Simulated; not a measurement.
Relaxation path: BP (wurtzite type)

DFT, PBE, PAW with the program's default frozen-core files, scalar-relativistic; a Γ-centred 11×11×6 k mesh, Fermi–Dirac smearing of 0.05 eV, no spin polarisation. The run relaxes shape and atoms at held volume.

Command: `dft run input.yaml --threads 1 --pin off --max-ram 3072MiB --backend cpu --events-out ev --progress --plain --runs-dir out` It took 10 s on 1 thread of Intel(R) Xeon(R) Platinum 8488C (Sapphire Rapids) (shared host), peak memory 0.38 GiB.

```yaml
crystal:
  lattice:
    - [2.7574457563, 0.0, 0.0]
    - [-1.3787228782, 2.3880180745, 0.0]
    - [0.0, 0.0, 4.5722028017]
  atoms:
    - { symbol: B, position: [0.3333333333, 0.6666666667, 0.0008775402] }
    - { symbol: B, position: [0.6666666667, 0.3333333333, 0.5008775402] }
    - { symbol: P, position: [0.3333333333, 0.6666666667, 0.3751224598] }
    - { symbol: P, position: [0.6666666667, 0.3333333333, 0.8751224598] }
kpoints:
  mp_grid: { grid: [11, 11, 6] }
scf:
  occupations: { method: fermi_dirac, width: 0.05 }
hamiltonian:
  xc: pbe
  pseudopotentials: { kind: paw }
output:
  forces: true
  stress: true
relax:
  f_tol: 0.005
  max_steps: 30
  cell: { stress_tol: 0.29, fix: [volume] }
```

Each step lists its free energy a cell above the last geometry, the pressure, the cell vectors (Å), and Cartesian positions (Å) with forces (eV/Å).

The first step:

```
step 1  dF = 17.19 meV  P = 164.3 GPa
  cell 2.7574 0.0000 0.0000  -1.3787 2.3880 0.0000  0.0000 0.0000 4.5722
  B 0.0000 1.5920 0.0040   0.0000 0.0000 0.5129
  B 1.3787 0.7960 2.2901   0.0000 0.0000 0.5129
  P 0.0000 1.5920 1.7151   0.0000 0.0000 -0.5129
  P 1.3787 0.7960 4.0012   0.0000 0.0000 -0.5129
```

Task: Where does the relaxation end, and by which steps?

Result: After 6 geometries, with conventional a, b, c = 2.743, 2.743, 4.621 Å, at 7.527 Å³/atom and 163.7 GPa in space group P6_3mc, with a shortest distance of 1.697 Å. The further steps:
```
step 2  dF = 9.33 meV  P = 164.2 GPa
  cell 2.7528 0.0000 0.0000  -1.3764 2.3840 0.0000  0.0000 0.0000 4.5877
  B 0.0000 1.5893 0.0076   0.0000 0.0000 0.4307
  B 1.3764 0.7947 2.3015   0.0000 0.0000 0.4307
  P 0.0000 1.5893 1.7174   0.0000 0.0000 -0.4306
  P 1.3764 0.7947 4.0112   0.0000 0.0000 -0.4306
step 3  dF = 9.22 meV  P = 163.7 GPa
  cell 2.7466 0.0000 0.0000  -1.3733 2.3786 0.0000  0.0000 0.0000 4.6084
  B 0.0000 1.5857 0.0229   0.0000 0.0000 -0.6205
  B 1.3733 0.7929 2.3271   0.0000 0.0000 -0.6205
  P 0.0000 1.5857 1.7099   0.0000 0.0000 0.6205
  P 1.3733 0.7929 4.0141   0.0000 0.0000 0.6205
step 4  dF = 0.51 meV  P = 163.6 GPa
  cell 2.7400 0.0000 0.0000  -1.3700 2.3729 0.0000  0.0000 0.0000 4.6306
  B 0.0000 1.5819 0.0189   0.0000 0.0000 0.0543
  B 1.3700 0.7910 2.3341   0.0000 0.0000 0.0543
  P 0.0000 1.5819 1.7222   0.0000 0.0000 -0.0543
  P 1.3700 0.7910 4.0375   0.0000 0.0000 -0.0543
step 5  dF = 0.00 meV  P = 163.7 GPa
  cell 2.7429 0.0000 0.0000  -1.3715 2.3754 0.0000  0.0000 0.0000 4.6208
  B 0.0000 1.5836 0.0180   0.0000 0.0000 -0.0069
  B 1.3715 0.7918 2.3284   0.0000 0.0000 -0.0069
  P 0.0000 1.5836 1.7194   0.0000 0.0000 0.0068
  P 1.3715 0.7918 4.0298   0.0000 0.0000 0.0068
step 6  dF = 0.00 meV  P = 163.7 GPa
  cell 2.7430 0.0000 0.0000  -1.3715 2.3755 0.0000  0.0000 0.0000 4.6206
  B 0.0000 1.5837 0.0179   0.0000 0.0000 -0.0001
  B 1.3715 0.7918 2.3282   0.0000 0.0000 -0.0001
  P 0.0000 1.5837 1.7194   0.0000 0.0000 0.0001
  P 1.3715 0.7918 4.0297   0.0000 0.0000 0.0001
step 7  dF = -0.05 meV  P = 163.7 GPa  (same geometry on a basis chosen anew; earlier energies don't compare to the last digit)
  cell 2.7430 0.0000 0.0000  -1.3715 2.3755 0.0000  0.0000 0.0000 4.6206
  B 0.0000 1.5837 0.0179   0.0000 0.0000 -0.0003
  B 1.3715 0.7918 2.3282   0.0000 0.0000 -0.0003
  P 0.0000 1.5837 1.7194   0.0000 0.0000 0.0003
  P 1.3715 0.7918 4.0297   0.0000 0.0000 0.0003
```
